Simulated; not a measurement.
An input:

```yaml
crystal:
  lattice:
    - [3.0972784556, 0.0, 0.0]
    - [-1.5486392278, 2.6823218251, 0.0]
    - [0.0, 0.0, 6.4200637829]
  atoms:
    - { symbol: Cd, position: [0.3333333333, 0.6666666667, 0.25] }
    - { symbol: Cd, position: [0.6666666667, 0.3333333333, 0.75] }
hamiltonian:
  xc: blyp
  pseudopotentials:
    kind: paw_fr
    paw:
      Cd: "pseudopotentials/Cd.paw"
basis:
  ecutwfc: 420
  fft_grid_basis: typed
kpoints:
  mp_grid: { grid: [12, 12, 5], shift: [0, 0, 0] }
magnetization:
  noncollinear: true
  spin_orbit: true
scf:
  occupations: { method: fermi_dirac, width: 0.1 }
```

and its output:

```
Engine: dft, x86_64-unknown-linux-gnu
Pseudopotentials: kind: paw_fr
Pseudopotential: Cd, paw_fr, valence charge 20, recommended cutoff 420 eV (normal) 
Functional definition: BLYP
  parameter beta = 0.0042
  parameter a = 0.04918
  parameter b = 0.132
  parameter c = 0.2533
  parameter d = 0.349
  exchange = b88_x(beta = beta)
  correlation = lyp_c(a = a, b = b, c = c, d = d)
non-collinear run that drives no moment, with spin-orbit: no starting moment large enough to seed its density (crystal.atoms[].spin), no starting occupations that ask for one, no magnetisation constraint and no magnetic field, so the semilocal B_xc is pinned to zero
Crystal: 2 atoms, lattice volume = 53.337 Å³
Basis set: ecut = 420 eV, 1017 PW (Γ), exchange–correlation on 48×48×90 points (8 copies of the dense FFT grid, shifted against one another)
Bands: 48, of which v1, the nominal top of the filled ones, is band 40 counted from 1 (39 counted from 0)
Symmetry: 24 space group operations + 24 with time reversal
Magnetic group: BNS 194.264 (UNI 1494), of the structure as read, at distance tolerance 3.8e-5 Å
k-points: 57 of 720
Projection manifold: j_resolved (fully-relativistic pseudo-atomic orbitals)
Non-local potential: Cd, projectors of the file, l = 0: 3, l = 1: 4, l = 2: 4, l = 3: 2
PAW form: soft (Blöchl's): semilocal exchange-correlation on the pseudo side does not see the compensation charge
PAW frozen core: Cd, regenerated for the run's functional, and the local potential with it (the file was generated under x = pbe(κ = 0.804, μ = 0.2195149727645171), c = pbe(β = 0.06672455060314922))
PAW one-centre angular grid: Cd, 590 points (default); XC on 96 Gauss nodes
Initial density: superposition of atomic densities (chi_scale 0.1, normalization cell)
Initial wavefunctions: pseudopotential atomic-orbital guess
Functional: x = b88, c = lyp
SCF iter   1: F=—  HF=-16545.664955 eV  |F-HF|=—  |Δ(HF+E_count)|=         —  Δρ=2.01e-2  dr2=2.75e-1  dr2_m=0.00e0 (ungated)  ethr=3.10e-3  |M|=0.00e0 ∫|m|=0.00e0 μB  |m|>n=0.0e0 m-floor=0.0e0 τ_xc=0.0e0  β_m=0.30  ⟨swp⟩=9.2  Hψ=6567  notcnv=0  defer=14
spin=Noncollinear: Kerker preconditioning applied to the charge; magnetization (m_x, m_y, m_z) channels mix plain (no charge-response kernel on spin).
SCF iter   2: F=—  HF=-16545.621623 eV  |F-HF|=—  |Δ(HF+E_count)|=   4.33e-2  Δρ=1.45e-2  dr2=1.52e-1  dr2_m=0.00e0 (ungated)  ethr=6.87e-4  |M|=0.00e0 ∫|m|=0.00e0 μB  |m|>n=0.0e0 m-floor=0.0e0 τ_xc=0.0e0  β_m=0.65  ⟨swp⟩=1.6  Hψ=1636  notcnv=0  defer=56
SCF iter   3: F=—  HF=-16545.578595 eV  |F-HF|=—  |Δ(HF+E_count)|=   4.30e-2  Δρ=4.12e-3  dr2=5.56e-3  dr2_m=0.00e0 (ungated)  ethr=3.80e-4  |M|=0.00e0 ∫|m|=0.00e0 μB  |m|>n=0.0e0 m-floor=0.0e0 τ_xc=0.0e0  β_m=0.82  ⟨swp⟩=2.0  Hψ=2208  notcnv=0  defer=56
SCF iter   4: F=—  HF=-16545.579918 eV  |F-HF|=—  |Δ(HF+E_count)|=   1.32e-3  Δρ=1.29e-3  dr2=1.18e-3  dr2_m=0.00e0 (ungated)  ethr=1.39e-5  |M|=0.00e0 ∫|m|=0.00e0 μB  |m|>n=0.0e0 m-floor=0.0e0 τ_xc=0.0e0  β_m=0.91  ⟨swp⟩=2.2  Hψ=2618  notcnv=0  defer=72
SCF iter   5: F=—  HF=-16545.580019 eV  |F-HF|=—  |Δ(HF+E_count)|=   1.02e-4  Δρ=3.18e-4  dr2=6.10e-5  dr2_m=0.00e0 (ungated)  ethr=2.95e-6  |M|=0.00e0 ∫|m|=0.00e0 μB  |m|>n=0.0e0 m-floor=0.0e0 τ_xc=0.0e0  β_m=0.96  ⟨swp⟩=2.0  Hψ=2021  notcnv=0  defer=72
SCF iter   6: F=—  HF=-16545.580024 eV  |F-HF|=—  |Δ(HF+E_count)|=   4.76e-6  Δρ=9.61e-5  dr2=4.18e-6  dr2_m=0.00e0 (ungated)  ethr=1.53e-7  |M|=0.00e0 ∫|m|=0.00e0 μB  |m|>n=0.0e0 m-floor=0.0e0 τ_xc=0.0e0  β_m=0.98  ⟨swp⟩=2.0  Hψ=2024  notcnv=0  defer=72
SCF iter   7: F=—  HF=-16545.580026 eV  |F-HF|=—  |Δ(HF+E_count)|=   1.47e-6  Δρ=1.69e-5  dr2=2.14e-7  dr2_m=0.00e0 (ungated)  ethr=1.04e-8  |M|=0.00e0 ∫|m|=0.00e0 μB  |m|>n=0.0e0 m-floor=0.0e0 τ_xc=0.0e0  β_m=0.99  ⟨swp⟩=2.0  Hψ=2351  notcnv=0  defer=72
SCF iter   8: F=-16545.580026 eV  HF=-16545.580026 eV  |F-HF|=9.83e-9  |Δ(HF+E_count)|=   2.37e-7  Δρ=4.66e-6  dr2=1.38e-8  dr2_m=0.00e0 (ungated)  ethr=2.50e-10  |M|=0.00e0 ∫|m|=0.00e0 μB  |m|>n=0.0e0 m-floor=0.0e0 τ_xc=0.0e0  ⟨swp⟩=2.5  Hψ=2781  notcnv=0
SCF 1 converged in 8 iterations: F = -16545.580026 eV  dr2 = 1.38e-8
SCF converged after 8 iterations
Magnetization: |M| = 0.0000 μB,  M = (+0.0000, +0.0000, +0.0000) μB
Absolute magnetization: 0.0000 μB (∫|m|)
  site 0: m = (+0.0000, +0.0000, +0.0000) μB, |m| = 0.0000 μB  (R = 1.28 Å)
  site 1: m = (+0.0000, +0.0000, +0.0000) μB, |m| = 0.0000 μB  (R = 1.28 Å)
Free energy (F): -16545.580026 eV
Harris-Foulkes:  -16545.580026 eV  (|F-HF|=9.83e-9)
Internal energy: -16545.556718 eV  (E = F + TS)
E sigma→0 (E₀):  -16545.568372 eV
Entropy (-TS):   -0.023308 eV (-11.654 meV/atom)
Fermi energy:    11.511487 eV
--- Per-component energies (eV) ---
  E_band       = -906.377359
  E_kinetic    = 1010.084468
  E_local      = -6628.240434  (includes V_loc(G=0)·N_el)
  E_nonlocal   = 54.397880
  E_hartree    = 3081.271401
  E_xc         = -349.688977
  E_vxc        = -437.053647  (∫ρ·V_xc dr)
  E_paw        = -8202.573351  (= ΣΔE_a)
  E_vpaw       = -1068.110182  (= ΣTr[D̂ρ^β])
  E_aug_tail   = 0.000026  (compensation charges beyond the density's cutoff)
  E_ewald      = -5510.966079
  E_core_change = 0.158348  (= ΣΔE_core)
  E_smearing   = -0.023308  (= −TS)
  E_closure    = -0.000000  (closes the sum)
  Σ components = -16545.580026   (vs F -16545.580026, Δ=0.00e0)
```

A run of the calculation behind this (2 atoms in its input) took 4.4 s (wall time) on 4 threads (processor not recorded). The program was a development build.
